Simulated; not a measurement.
Theory: DFT PBE, scalar-relativistic, plane waves, PAW. All cells share a 420 eV cutoff and Γ-centred k meshes spaced at most about 0.3 Å⁻¹ (about 0.25 or finer for metals, 2π included). Spin is collinear in cells that carry moments; the others ran without spin or lost their moments.

Temperature and zero-point effects are left out.

Two forms of Sc5Mo were relaxed alike.

A. (no moments)

Space group P4/nmm:1 (No. 129). a = 3.237 Å, b = 3.237 Å, c = 26.196 Å, α = 90.00°, β = 90.00°, γ = 90.00°
```csv
atom,site,symmetry,x,y,z
Sc,2c,4mm,0.0000,0.5000,0.0945
Sc,2c,4mm,0.5000,0.0000,0.1901
Sc,2c,4mm,0.5000,0.0000,0.7230
Sc,2c,4mm,0.0000,0.5000,0.6337
Sc,2c,4mm,0.5000,0.0000,0.5445
Mo,2c,4mm,0.5000,0.0000,0.0265
```

B. (parallel moments up to 0.3 μB)

Space group P6/mmm (No. 191). a = 4.957 Å, b = 4.957 Å, c = 6.062 Å, α = 90.00°, β = 90.00°, γ = 120.00°
```tsv
atom	site	symmetry	x	y	z
Sc	4h	3m.	0.6667	0.3333	0.7357
Sc	1a	6/mmm	0.0000	0.0000	0.0000
Mo	1b	6/mmm	0.0000	0.0000	0.5000
```

Question: Which is lower in energy, and by how much?

Answer: A is lower, by 141 meV/atom. A has space group P4/nmm (No. 129), 22.9 Å³/atom and no gap on its mesh; B has space group P6/mmm (No. 191), 21.5 Å³/atom and no gap. Counting all near atoms (those within 1.25 times the shortest distance at each site; a plus sign parts nearer from farther groups; a slash parts the counts of unlike sites), A has Sc 12/13, Mo 13 and B has Sc 4+7/14, Mo 14. Their magnetic states differ too. The lower one is the more open, so pressure narrows the difference. Even the lower one lies +0.04 eV/atom against the reference forms of the elements (uncorrected), so neither is stable at this level. In A, Sc on its first site is surrounded by 4 Mo at 2.90 Å, 1 Mo at 3.17 Å and 8 Sc at 3.24–3.39 Å; Sc on its second site is surrounded by 12 Sc at 3.23–3.39 Å; Mo is surrounded by 4 Mo at 2.68 Å, 4 Sc at 2.90 Å, 1 Sc at 3.17 Å and 4 Mo at 3.24 Å; 3 more sites not described. In B, Sc on a site of symmetry 3m is surrounded by 4 Sc at 2.86 Å, 3 Mo at 3.20 Å and 4 Sc at 3.20–3.28 Å; Sc on a site of symmetry 6/mmm has 2 Mo at 3.03 Å and 12 Sc at 3.28 Å; around Mo lie 14 Sc at 3.03–3.20 Å. Both come from invented guesses.

Another magnetic order may lie lower. Cells relaxed within their symmetry can be saddle points.
